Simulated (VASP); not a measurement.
# Au: self-consistent run

Au, I4/mmm (no. 139), 1 atom in the cell. PBE with TS; PAW potentials Au (PBE set).

What the run is for: stress.

## Input

INCAR:
```
GGA      = PE             # functional
IVDW     = 2              # dispersion correction
ISMEAR   = 2              # smearing method
SIGMA    = 0.05           # smearing width, eV
LWAVE    = False          # write WAVECAR
LCHARG   = False          # write CHGCAR
ISIF     = 2              # what is computed and relaxed
PREC     = Accurate       # precision mode
LASPH    = True           # aspherical terms in the spheres
LREAL    = False          # projectors in reciprocal space
ALGO     = Normal         # electronic algorithm
EDIFF    = 1E-8           # SCF threshold, eV
NELM     = 120            # most SCF steps
GGA_COMPAT= False        
ENCUT    = 600            # plane-wave cutoff, eV
```

KPOINTS:
```
Automatic mesh
0
Gamma
  26 26 26
  0 0 0
```

POSCAR:
```
Au
1.0
    0.0000000000      2.0350000000      2.0553500000
    2.0350000000      0.0000000000      2.0553500000
    2.0350000000      2.0350000000      0.0000000000
Au
1
Direct
    0.0000000000      0.0000000000      0.0000000000
```

Commands:
```
cat potpaw_PBE.64/Au/POTCAR > POTCAR
mpirun -np 1 vasp_std > vasp.out
```

## Result

- Pressure (GPa): 3.55
- Gap on the mesh (eV): 0.000
- Fermi level (eV): 9.517

VASP 6.6.1 took 148 s on 1 core (AMD EPYC 7R13 (Zen 3)), a shared host.
